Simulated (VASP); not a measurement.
# PtS₂: self-consistent run

PtS₂, P3m1 (no. 156), 3 atoms in the cell. R2SCAN with rVV10; PAW potentials Pt, S (PBE set).

The cell is changed on purpose: last atom moved by 0.05 Å along z, cell strained by +1.0% along z.

What the run is for: stress.

## Input

INCAR:
```
SYSTEM = PtS2
  ADDGRID = .FALSE.
  ALGO = Normal
  BPARAM = 11.95
  CPARAM = 0.0093
  EDIFF = 1E-7
  EFERMI = MIDGAP
  ENCUT = 690
  GGA_COMPAT = .FALSE.
  ISIF = 2
  ISMEAR = 0
  IVDW_NL = 2
  LASPH = .TRUE.
  LCHARG = .FALSE.
  LMIXTAU = .TRUE.
  LREAL = .FALSE.
  LUSE_VDW = .TRUE.
  LWAVE = .FALSE.
  METAGGA = R2SCAN
  NBANDS = 33
  NELM = 120
  PREC = Accurate
  SIGMA = 0.03
```

KPOINTS:
```
Automatic mesh
0
Gamma
  14 14 9
  0 0 0
```

POSCAR:
```
PtS2
1.0
    3.5432000000      0.0000000000      0.0000000000
   -1.7716000000      3.0685012107      0.0000000000
    0.0000000000      0.0000000000      5.0891880000
Pt S
1 2
Direct
    0.0000000000      0.0000000000      0.0000000000
    0.6666666700      0.3333333300      0.7730000000
    0.3333333300      0.6666666700      0.2369230000
```

Commands:
```
cat potpaw_PBE.64/Pt/POTCAR potpaw_PBE.64/S/POTCAR > POTCAR
mpirun -np 1 vasp_std > vasp.out
```

## Result

- Pressure (GPa): 4.89
- Gap on the mesh (eV): 0.869
- Fermi level (eV): 6.828

Levels at the zone centre (eV from the valence top there):

| 1 | 2 | 3 |
|---|---|---|
| -1.074 | 0.000 | 2.560 |

The largest force is 0.993 eV/A.

VASP 6.6.1 took 1335 s on 1 core (Intel Xeon Platinum 8488C (Sapphire Rapids)), a shared host.
